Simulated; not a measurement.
# Pd, simple cubic: geometry optimisation

Computed with an electronic-structure code, DFT, BLYP, plane waves (420 eV) with PAW, scalar-relativistic. (PAW data from PBE, frozen cores regenerated.)

k-point mesh 12×12×12, Fermi-Dirac smearing 0.1 eV, no spin polarisation. Cell and atoms relax.

Starting structure:

```
CELL_PARAMETERS angstrom
2.51410 0.00000 0.00000
0.00000 2.51410 0.00000
0.00000 0.00000 2.51410
ATOMIC_POSITIONS crystal
Pd 0.00000 0.00000 0.00000
```

Task: What cell does the relaxation end in?

Result: Pm-3m with a = 2.670 Å; 19.03 Å³ per atom against 15.89 at the start (19.7 %).

Task: How much energy does the relaxation gain?

Result: 236.0 meV per atom.

Path of the relaxation (the plane waves are chosen anew near the end, which can shift the energy a little):

```csv
step,E − E(final) (meV/atom),V (Å³/atom),P (GPa),max force (eV/Å)
0,236.02,15.891,29.16,0.000
1,9.65,18.330,4.00,0.000
2,2.59,18.788,1.10,0.000
3,2.00,18.981,-0.02,0.000
4,0.04,18.981,0.27,0.000
5,0.01,19.028,0.02,0.000
6,0.00,19.028,0.02,0.000
```

Time and hardware: the BLYP relaxation behind this took 5.3 s of wall time on 2 threads of Intel Xeon Platinum 8259CL (Skylake/Cascade Lake). The host was shared, so the time is rough. The program was a development build.
